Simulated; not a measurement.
Input, command and steps of a relaxation.

```yaml
crystal:
  lattice:
    - [-3.7111380201, 3.7111380201, 4.9188904635]
    - [3.7111380201, -3.7111380201, 4.9188904635]
    - [3.7111380201, 3.7111380201, -4.9188904635]
  atoms:
    - { symbol: Cs, position: [0.25, 0.25, 0.0] }
    - { symbol: Cs, position: [0.75, 0.75, 0.0] }
    - { symbol: Sc, position: [0.5, 0.0, 0.5] }
    - { symbol: Sc, position: [0.0, 0.5, 0.5] }
    - { symbol: Cl, position: [0.75, 0.25, 0.5] }
    - { symbol: Cl, position: [0.25, 0.75, 0.5] }
    - { symbol: Cl, position: [0.732, 0.232, 0.964] }
    - { symbol: Cl, position: [0.232, 0.268, 0.5] }
    - { symbol: Cl, position: [0.268, 0.768, 0.036] }
    - { symbol: Cl, position: [0.768, 0.732, 0.5] }
basis:
  ecutwfc: 420
kpoints:
  mp_grid: { grid: [4, 4, 4] }
hamiltonian:
  xc: pbe
scf:
  occupations: { method: gaussian, width: 0.1 }
  lower_state_search: "off"
output:
  forces: true
  stress: true
  eigenvalues: true
relax:
  adjacent_minimum: "off"
  f_tol: 0.04
  max_steps: 70
  cell: { stress_tol: 0.4 }
```

```bash
dft run input.yaml --threads 1 --pin off --max-ram 2560MiB --backend cpu --events-out ev --progress --plain --runs-dir out
```

Computed with DFT PBE, scalar-relativistic, plane waves, PAW.

Of 5 frames 4 are shown, positions in Å and forces in eV/Å; the SCF threshold varies from step to step. Steps run on the plane waves of an earlier cell, with a Pulay correction in the pressure. The basis is chosen afresh for the last frame, the zero of the energies, and at times for earlier ones too; energy and pressure step there, also at an unchanged geometry.

```xyz
10
Lattice="-3.7111 3.7111 4.9189 3.7111 -3.7111 4.9189 3.7111 3.7111 -4.9189" Properties=species:S:1:pos:R:3:forces:R:3 pbc="T T T" step=1 free_energy_over_end_meV_per_atom=59.03 pressure_GPa=2.46
Cs    0.0000    0.0000    2.4594    0.0000    0.0000    0.0000
Cs    0.0000    0.0000    7.3783    0.0000    0.0000    0.0000
Sc    0.0000    3.7111    0.0000    0.0000    0.0000    0.0000
Sc    3.7111    0.0000    0.0000    0.0000    0.0000    0.0000
Cl    0.0000    3.7111    2.4594    0.0000    0.0000    0.0000
Cl    3.7111    0.0000    2.4594    0.0000    0.0000    0.0000
Cl    1.7220    5.4331    0.0000    0.8517    0.8517    0.0000
Cl    1.9892    1.7220    0.0000   -0.8517    0.8517    0.0000
Cl    1.9892   -1.7220    4.9189   -0.8517   -0.8517    0.0000
Cl    1.7220    1.9892    4.9189    0.8517   -0.8517    0.0000
10
Lattice="-3.6677 3.6677 5.0711 3.6677 -3.6677 5.0711 3.6677 3.6677 -5.0711" Properties=species:S:1:pos:R:3:forces:R:3 pbc="T T T" step=2 free_energy_over_end_meV_per_atom=5.07 pressure_GPa=0.86
Cs    0.0000    0.0000    2.5356    0.0000    0.0000    0.0000
Cs    0.0000    0.0000    7.6067    0.0000    0.0000    0.0000
Sc    0.0000    3.6677    0.0000    0.0000    0.0000    0.0000
Sc    3.6677    0.0000    0.0000    0.0000    0.0000    0.0000
Cl    0.0000    3.6677    2.5356    0.0000    0.0000    0.0000
Cl    3.6677    0.0000    2.5356    0.0000    0.0000    0.0000
Cl    1.8057    5.4734    0.0000    0.1820    0.1820    0.0000
Cl    1.8620    1.8057    0.0000   -0.1820    0.1820    0.0000
Cl    1.8620   -1.8057    5.0711   -0.1820   -0.1820    0.0000
Cl    1.8057    1.8620    5.0711    0.1820   -0.1820    0.0000
10
Lattice="-3.6556 3.6556 5.1554 3.6556 -3.6556 5.1554 3.6556 3.6556 -5.1554" Properties=species:S:1:pos:R:3:forces:R:3 pbc="T T T" step=3 free_energy_over_end_meV_per_atom=0.49 pressure_GPa=0.42
Cs    0.0000    0.0000    2.5777    0.0000    0.0000    0.0000
Cs    0.0000    0.0000    7.7332    0.0000    0.0000    0.0000
Sc    0.0000    3.6556    0.0000    0.0000    0.0000    0.0000
Sc    3.6556    0.0000    0.0000    0.0000    0.0000    0.0000
Cl    0.0000    3.6556    2.5777    0.0000    0.0000    0.0000
Cl    3.6556    0.0000    2.5777    0.0000    0.0000    0.0000
Cl    1.8279    5.4835    0.0000   -0.0003   -0.0003    0.0000
Cl    1.8278    1.8279    0.0000    0.0003   -0.0003    0.0000
Cl    1.8278   -1.8279    5.1554    0.0003    0.0003    0.0000
Cl    1.8279    1.8278    5.1554   -0.0003    0.0003    0.0000
10
Lattice="-3.6685 3.6685 5.1844 3.6685 -3.6685 5.1844 3.6685 3.6685 -5.1844" Properties=species:S:1:pos:R:3:forces:R:3 pbc="T T T" step=5 free_energy_over_end_meV_per_atom=0.00 pressure_GPa=0.00
Cs    0.0000    0.0000    2.5922    0.0000    0.0000    0.0000
Cs    0.0000    0.0000    7.7765    0.0000    0.0000    0.0000
Sc    0.0000    3.6685    0.0000    0.0000    0.0000    0.0000
Sc    3.6685    0.0000    0.0000    0.0000    0.0000    0.0000
Cl    0.0000    3.6685    2.5922    0.0000    0.0000    0.0000
Cl    3.6685    0.0000    2.5922    0.0000    0.0000    0.0000
Cl    1.8330    5.5015    0.0000    0.0079    0.0079    0.0000
Cl    1.8355    1.8330    0.0000   -0.0079    0.0079    0.0000
Cl    1.8355   -1.8330    5.1844   -0.0079   -0.0079    0.0000
Cl    1.8330    1.8355    5.1844    0.0079   -0.0079    0.0000
```

The start puts this composition into another compound's structure type, which needn't suit it. At the end the space group is Pm-3m (tolerance 0.05 Å).

The run took 54 s on 1 thread of Arm Neoverse V2 (shared host), peak memory 0.59 GiB.

The k mesh is coarse.